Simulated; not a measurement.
Level of theory: DFT PBE, scalar-relativistic, plane waves, PAW. Settings: cutoff 420 eV, Γ-centred meshes spaced at most about 0.3 Å⁻¹, and about 0.25 Å⁻¹ or finer for metals (2π included), Gaussian smearing. Spin is collinear.

Temperature and zero-point effects are left out.

Task: Which of these relaxed structures of GdAl2N3 is the lowest in energy?
A.
(parallel moments up to 6.8 μB)
```cif
data_structure
_symmetry_space_group_name_H-M 'R-3m:H'
_symmetry_Int_Tables_number 166
_cell_length_a 5.7724
_cell_length_b 5.7724
_cell_length_c 11.2992
_cell_angle_alpha 90.000
_cell_angle_beta 90.000
_cell_angle_gamma 120.000
_cell_volume 326.06
loop_
_atom_site_label
_atom_site_type_symbol
_atom_site_symmetry_multiplicity
_atom_site_Wyckoff_symbol
_atom_site_fract_x
_atom_site_fract_y
_atom_site_fract_z
_atom_site_occupancy
Gd1 Gd 3 a 0.00000 0.00000 0.00000 1
Al1 Al 6 c 0.33333 0.66667 0.43353 1
N1 N 9 d 0.16667 0.33333 0.83333 1
```

B.
(parallel moments up to 6.7 μB, with smaller opposite ones on N)
```cif
data_structure
_symmetry_space_group_name_H-M 'P4mm'
_symmetry_Int_Tables_number 99
_cell_length_a 3.8782
_cell_length_b 3.8782
_cell_length_c 6.2119
_cell_angle_alpha 90.000
_cell_angle_beta 90.000
_cell_angle_gamma 90.000
_cell_volume 93.43
loop_
_atom_site_label
_atom_site_type_symbol
_atom_site_symmetry_multiplicity
_atom_site_Wyckoff_symbol
_atom_site_fract_x
_atom_site_fract_y
_atom_site_fract_z
_atom_site_occupancy
Gd1 Gd 1 b 0.50000 0.50000 0.83598 1
Al1 Al 2 c 0.50000 0.00000 0.30772 1
N1 N 1 b 0.50000 0.50000 0.42175 1
N2 N 2 c 0.50000 0.00000 0.01534 1
```

Result: A. The other, B, lies 76 meV/atom higher. Forms: A R-3m; B P4mm. Counting N atoms around Al and Gd (those within 1.25 times the shortest such distance or 1.15 times the sum of covalent radii, 1.27 where that leaves under three; a plus sign parts nearer from farther groups): A has Gd 6, Al 3; B has Gd 4+1, Al 1+2. Both come from invented guesses. The lowest form computed isn't among them: it has space group P6/mmm (No. 191), 11.0 Å³/atom and lies 8 meV/atom below the best shown.

The 4f shell of Gd is treated without a Hubbard U, which places its levels poorly. Another magnetic order may lie lower. Cells relaxed within their symmetry can be saddle points. Some structure types and database cells were kept out of the candidates from the start, so a known form may be missing.
